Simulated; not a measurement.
**ThAs2 (fluorite): a single-point run**

Aim: a sound single-point run of ThAs2 (fluorite). The structure is shown as the input types it.

Program: an electronic-structure code. Level of theory: DFT LDA, scalar-relativistic, plane waves, PAW. These are calculated values, not measurements.

1 further run of the same task is left out (set aside as unsound or not needed).

## (1) The system as given

Symmetry: Fm-3m, No. 225, cubic system. Conventional cell: a = 6.800 Å, b = 6.800 Å, c = 6.800 Å, α = 90.00°, β = 90.00°, γ = 90.00°. Around Th (site symmetry m-3m) lie 8 As at 2.94 Å. As (site symmetry -43m) has 4 Th at 2.94 Å as nearest neighbours.

As a file:

```
Th As
1.0
     0.00000    3.40001    3.40001
     3.40001    0.00000    3.40001
     3.40001    3.40001    0.00000
Th As
1 2
Direct
  0.00000 0.00000 0.00000
  0.25000 0.25000 0.25000
  0.75000 0.75000 0.75000
```

## (2) The run

Input file input.yaml:

```yaml
crystal:
  lattice:
    - [0.0, 3.4000098074, 3.4000098074]
    - [3.4000098074, 0.0, 3.4000098074]
    - [3.4000098074, 3.4000098074, 0.0]
  atoms:
    - { symbol: Th, position: [0.0, 0.0, 0.0] }
    - { symbol: As, position: [0.25, 0.25, 0.25] }
    - { symbol: As, position: [0.75, 0.75, 0.75] }
basis:
  ecutwfc: 420
  ecutrho_ratio: 4
kpoints:
  mp_grid: { grid: [8, 8, 8] }
hamiltonian:
  xc: lda
scf:
  occupations: { method: fixed }
  max_iter: 75
output:
  forces: true
  stress: true
```

Launch:

```console
$ dft run input.yaml --threads 4 --pin off --max-ram 4096MiB --backend cpu --events-out ev --progress --plain --runs-dir out
```

The log of the run, shortened:

```text
Warning: RAYON_NUM_THREADS=4 ignored (pool sized by the plan → 4); use --threads N
[...]
Pseudopotentials: kind: paw
Pseudopotential: Th, paw, valence charge 12, recommended cutoff 420 eV (normal), Th.paw
Pseudopotential: As, paw, valence charge 15, recommended cutoff 420 eV (normal), As.paw
Functional definition: SPW92
[...]
Crystal: 3 atoms, lattice volume = 78.609 Å³
Basis set: ecut = 420 eV, 1471 PW (Γ)
Bands: 26, of which v1, the nominal top of the filled ones, is band 21 counted from 1 (20 counted from 0)
Symmetry: 48 space group operations
Space group: Fm-3m (ITA 225), of the structure as read, at distance tolerance 4.3e-5 Å
k-points: 29 of 512
[...]
SCF iter   1: F=—  HF=-22421.207111 eV  |F-HF|=—  |Δ(HF+E_count)|=         —  Δρ=5.70e-3  dr2=1.54e-2  ethr=1.77e-3  ⟨swp⟩=4.2  Hψ=2569  notcnv=0  defer=55
[...]
SCF iter   6: F=-22421.202642 eV  HF=-22421.202642 eV  |F-HF|=2.18e-8  |Δ(HF+E_count)|=   8.59e-8  Δρ=1.10e-5  dr2=3.77e-8  ethr=2.38e-10  ⟨swp⟩=11.2  Hψ=4011  notcnv=0
WARN: a fill by count may have filled part of one level: at k-index 2 the highest filled band, 10.517029 eV, and the lowest empty band, 10.517029 eV, stand 3.553e-15 eV apart, within the solve's uncertainty, 3.162e-4 eV. If they are one level, whatever splits it, however little, can move [...]
SCF converged after 6 iterations
Free energy (F): -22421.202642 eV
[...]
E sigma→0 (E₀):  -22421.202642 eV
Fermi energy:    11.696718 eV
[...]
--- Forces (eV/Å), atoms counted from 1 ---
  atom   1  Th    -0.00000000    -0.00000000    -0.00000000
  atom   2  As    -0.00000000    -0.00000000    -0.00000000
  atom   3  As     0.00000000    -0.00000000     0.00000000
[...]
--- Stress (GPa, compression-positive) ---
        0.243803      -0.000000       0.000000
       -0.000000       0.243803       0.000000
        0.000000      -0.000000       0.243803
  P = ⅓ Tr σ = 0.2438 GPa (2.438 kbar)
--- Band table (eV; the first three rows and the last of 29) ---
  k-point 0: bands = ["-27.9506", "-23.8775", "-23.8775", "-23.8775", "-23.8714", "-23.8714", "-23.8714", "-23.8713", "-23.8713", "-23.8569", "-23.8569", "-5.9227", "-5.9227", "-5.9227", "-0.5553", "2.3345", "7.3547", "7.3547", "7.3547", "11.3394", "11.3394", "11.3394", "12.5957", [...]
[...]
```

Run time: 2.6 s. Hardware: 4 threads of Arm Neoverse N1, shared host; peak memory 0.45 GiB.

## (3) A second look at the input

The run converged and reported no error, with warnings (band overlap at count, metallic iterate, unresolved pair at count). Its log warns: «a fill by count may have filled part of one level: at k-index 2 the highest filled band, 10.517029 eV, and the lowest empty band, 10.517029 eV, stand 3.553e-15 eV apart ...»

The suspect setting: scf.occupations.method is fixed; scf.occupations.width is missing. The risk: fixed occupations where they can't hold. The run converged, but that does not make its result sound.

The test: set scf.occupations.method to gaussian and scf.occupations.width to 0.05.

## (4) A check with that setting changed

Besides the cure, the input differs in scf.max_iter, output requests.

Edit input.yaml of step 2 so:

```diff
@@ -17,4 +17,3 @@
 scf:
-  occupations: { method: fixed }
-  max_iter: 75
+  occupations: { method: gaussian, width: 0.05 }
 output:
@@ -22 +21,2 @@
   stress: true
+  eigenvalues: true
```

Launch:

```console
$ dft run input.yaml --threads 4 --pin off --max-ram 4096MiB --backend cpu --events-out ev --progress --plain --runs-dir out
```

Excerpt of the output:

```text
[...]
Basis set: ecut = 420 eV, 1471 PW (Γ)
[...]
k-points: 29 of 512
[...]
SCF iter   1: F=—  HF=-22421.397639 eV  |F-HF|=—  |Δ(HF+E_count)|=         —  Δρ=5.46e-3  dr2=1.51e-2  ethr=1.77e-3  ⟨swp⟩=4.7  Hψ=2850  notcnv=0
preconditioner: auto → LDOS  [metal: Δε(μ)=0.052 eV  Ē_g=10.233 eV  σ=0.050 eV  W_gap=0.45  n_scr=14 (ndim 8)  ℏωp=18.7 eV  f_vac=0.040  D(μ)=4.11/eV (n_scr^D=50)  β→1.0]
SCF iter   2: F=—  HF=-22421.393858 eV  |F-HF|=—  |Δ(HF+E_count)|=   3.78e-3  Δρ=1.02e-3  dr2=9.31e-4  ethr=3.60e-5  ⟨swp⟩=2.1  Hψ=1723  notcnv=0  defer=17
[...]
SCF iter   6: F=—  HF=-22421.393596 eV  |F-HF|=—  |Δ(HF+E_count)|=   3.27e-6  Δρ=2.26e-5  dr2=9.08e-7  ethr=2.70e-8  ⟨swp⟩=2.1  Hψ=914  notcnv=0  defer=17
SCF iter   7: F=-22421.393596 eV  HF=-22421.393596 eV  |F-HF|=1.01e-8  |Δ(HF+E_count)|=   2.97e-7  Δρ=2.96e-6  dr2=1.14e-8  ethr=2.38e-10  ⟨swp⟩=5.9  Hψ=3698  notcnv=0
[...]
SCF converged after 7 iterations
Free energy (F): -22421.393596 eV
[...]
E sigma→0 (E₀):  -22421.390972 eV
[...]
Fermi energy:    11.164840 eV
[...]
  P = ⅓ Tr σ = 0.0003 GPa (0.003 kbar)
[...]
```

Run time: 2.5 s. Hardware: 4 threads of Arm Neoverse N1, shared host; peak memory 0.46 GiB.

```
       run     ending         energy change  pressure (GPa)  gap (eV)  force (eV/Å)  cycles   time
 first try  converged  +62.8 meV/atom (σ→0)             0.2      0.00          0.00       6  2.6 s
second try  converged                     0             0.0      0.00          0.00       7  2.5 s
```

## (5) Summary of results

| quantity | value |
| --- | --- |
| first try | converged, 6 SCF cycles |
| fault in the input | fixed occupations where they can't hold |
| second try | converged, 7 SCF cycles |
| energy (zero set by the potentials) | -22421.3936 eV |
| pressure | 0.00 GPa |
| gap on the mesh | none (metal on this mesh) |
| largest force | 0.000 eV/Å |

What this shows: Both runs converge, but the first lies +62.8 meV/atom from the second. Only the second answers the question as it was meant.
